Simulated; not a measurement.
Computed with DFT PBE, scalar-relativistic, plane waves, PAW. Settings: cutoff 420 eV, Γ-centred meshes spaced at most about 0.3 Å⁻¹, and about 0.25 Å⁻¹ or finer for metals (2π included), Gaussian smearing. Spin is collinear.

Each guess is relaxed in cell and atoms at zero pressure, on a coarse mesh first where it starts far from rest and then on a converged one. The steps can't lower the symmetry of the start, but it can rise. Energies are static (0 K, no zero-point motion).

Two unrelaxed guesses for RbN:

A.

```
CELL_PARAMETERS angstrom
3.81285 2.20135 3.37906
-3.81285 2.20135 3.37906
0.00000 -4.40270 3.37906
ATOMIC_POSITIONS crystal
Rb 0.00000 0.00000 0.50000
Rb 0.50000 0.00000 0.00000
Rb 0.00000 0.50000 0.00000
N 0.50000 0.50000 0.00000
N 0.00000 0.50000 0.50000
N 0.50000 0.00000 0.50000
```

B.

```
CELL_PARAMETERS angstrom
0.00000 3.83448 3.83448
3.83448 0.00000 3.83448
3.83448 3.83448 0.00000
ATOMIC_POSITIONS crystal
Rb 0.50000 0.50000 0.50000
Rb 0.75000 0.75000 0.75000
N 0.00000 0.00000 0.00000
N 0.25000 0.25000 0.25000
```

Task: Do they relax into the same structure? If not, which is lower?

Result: No. A ends lower, by 28 meV/atom. A: R-3m at 28.4 Å³/atom → R-3m at 34.9 Å³/atom; B: Fd-3m at 28.2 Å³/atom → Fd-3m (NaTl (B32) type) at 23.9 Å³/atom. Counting N atoms around Rb (those within 1.25 times the shortest such distance or 1.15 times the sum of covalent radii, 1.27 where that leaves under three; a plus sign parts nearer from farther groups), the end of A has Rb 4 and the end of B has Rb 4+6. End of A. Conventional cell: a = 8.312 Å, c = 10.491 Å. Rb is surrounded by 4 N at 2.97 Å; N is surrounded by 4 Rb at 2.97 Å. End of B. Conventional cell: a = 7.255 Å. Rb is surrounded by 4 N at 3.14 Å, 4 Rb at 3.14 Å and 6 N at 3.63 Å; around N lie 4 N at 3.14 Å, 4 Rb at 3.14 Å and 6 Rb at 3.63 Å.

Ends held by symmetry can be saddle points. Neither end is the lowest form computed: that has space group I4/mmm (No. 139) and lies 265 meV/atom below the better end. Even the lowest of the cells shown lies +1.71 eV/atom against the elements. For metals, differences of a few meV/atom aren't resolved. The magnetic state reached may not be the lowest. Some structure types and database cells were kept out of the candidates from the start, so a known form may be missing.
